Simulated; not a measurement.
Screening candidate structures of B3Ru5

All numbers below come from DFT PBE, scalar-relativistic, plane waves, PAW. Each cell gets a short relaxation within its symmetry: 420 eV, a coarse mesh through Γ, smearing of 0.2 eV, at most 16 steps to 0.08 eV/Å and 0.8 GPa. No spin polarisation. Energies are free energies per atom, good to about 0.1 eV/atom between metallic cells, end volumes are rough, and groups of ends are read at 0.1 Å.

The candidates are structure types from databases with the species swapped, cells proposed by chemical analogy and random cells on Wyckoff sites, with guessed sizes.

```
 #                       made from                     sites  V start (Å³/atom)
 1     proposed by analogy (P-6m2)   B 1b, 2g; Ru 2i, 1c, 2h               10.7
 2              Al3Ni5 cell (Cmmm)   B 2b, 4j; Ru 2a, 4e, 4h               10.5
 3            random sites (I-43m)           B 6b; Ru 8c, 2a               12.1
 4  proposed by analogy (P6_3/mcm)           B 6g; Ru 6g, 4d               10.7
 5            Li3Mg5 cell (I4/mmm)       B 4c, 2b; Ru 8f, 2a               15.0
 6            random sites (Pm-3m)       B 3c; Ru 1a, 3d, 1b               13.4
 7             Fe5Co3 cell (Im-3m)           B 6b; Ru 2a, 8c               10.9
 8     proposed by analogy (P-6m2)   B 2g, 1b; Ru 2i, 2i, 1a               10.7
 9           random sites (P6/mmm)       B 2e, 1a; Ru 3f, 2d               11.4
10           random sites (P4/mmm)   B 2h, 1b; Ru 2g, 2e, 1c               10.9
11            Zn5Pd3 cell (P4/mmm)   B 2h, 1d; Ru 2g, 2g, 1c               10.7
12           random sites (P6/mmm)       B 2e, 1b; Ru 4h, 1a               12.4
13            random sites (F-43m)  B 4a, 4c, 4d; Ru 16e, 4b               11.4
14            random sites (Pm-3m)       B 3d; Ru 3c, 1a, 1b               13.3
15             Ce3Pd5 cell (P-62m)           B 3g; Ru 3f, 2c               11.7
16           random sites (P6/mmm)       B 2e, 1b; Ru 3g, 2d               13.5
17            Ti3Pd5 cell (P4/mmm)   B 2h, 1b; Ru 2g, 1a, 2h               11.7
18           random sites (P6/mmm)       B 1b, 2d; Ru 3f, 2c               13.8
19            Ti3Al5 cell (P4/mmm)   B 1b, 1c, 1d; Ru 4i, 1a               11.8
20           random sites (I4/mmm)       B 4d, 2a; Ru 8h, 2b               11.5
21            random sites (F-43m)  B 4c, 4b, 4a; Ru 16e, 4d               11.9
```

Task: What does the screen give?

Result: The lowest end has space group P-6m2 (No. 187) and 11.1 Å³/atom; only candidate 8 reaches it. The lowest start before relaxing, candidate 8, is that one. 1 other end lies within 0.1 eV/atom of it, so the top isn't resolved yet.

| # | E start (eV/atom) | E end (eV/atom) | end group | V end (Å³/atom) | finished | same end as |
| --- | --- | --- | --- | --- | --- | --- |
| 8 | 0.04 | 0.00 | P-6m2 | 11.1 | yes | - |
| 1 | 0.13 | 0.09 | P-6m2 | 11.2 | yes | - |
| 4 | 0.30 | 0.13 | P6_3/mcm | 11.0 | yes | - |
| 17 | 0.74 | 0.20 | P4/mmm | 10.8 | yes | - |
| 11 | 0.68 | 0.26 | P4/mmm | 10.8 | yes | - |
| 19 | 1.02 | 0.48 | P4/mmm | 11.1 | yes | - |
| 2 | 0.74 | 0.49 | Cmmm | 11.5 | yes | - |
| 7 | 0.69 | 0.67 | Im-3m | 11.3 | yes | - |
| 3 | 1.06 | 0.67 | Im-3m | 11.3 | yes | 7 |
| 5 | 1.44 | 0.67 | Im-3m | 11.3 | yes | 7 |
| 15 | 1.38 | 0.69 | P-62m | 11.5 | yes | - |
| 10 | 2.29 | 0.76 | P4/mmm | 12.4 | yes | - |
| 12 | 3.07 | 0.86 | P6/mmm | 14.2 | yes | - |
| 9 | 1.82 | 0.99 | P6/mmm | 12.3 | yes | - |
| 20 | 1.18 | 1.01 | I4/mmm | 12.1 | yes | - |
| 6 | 1.11 | 1.06 | Pm-3m | 12.5 | yes | - |
| 14 | 1.09 | 1.06 | Pm-3m | 12.5 | yes | 6 |
| 21 | 5.44 | 2.75 | F-43m | 19.5 | yes | - |
| 13 | 5.38 | 2.75 | F-43m | 19.5 | yes | 21 |
| 16 | 15.28 | 2.90 | P6/mmm | 29.6 | yes | - |
| 18 | 10.45 | 3.10 | P6/mmm | 27.4 | yes | - |

Energies count from the lowest end; groups are read at 0.1 Å. Ends are matched loosely, so a merged end can be a slightly distorted copy, and ends listed apart can be strained forms of one structure.

The runs shown took about 15 CPU minutes on Intel(R) Xeon(R) Processor @ 2.70GHz, a shared host. Some candidate types were left out of the draw beforehand, so a known form may be missing.
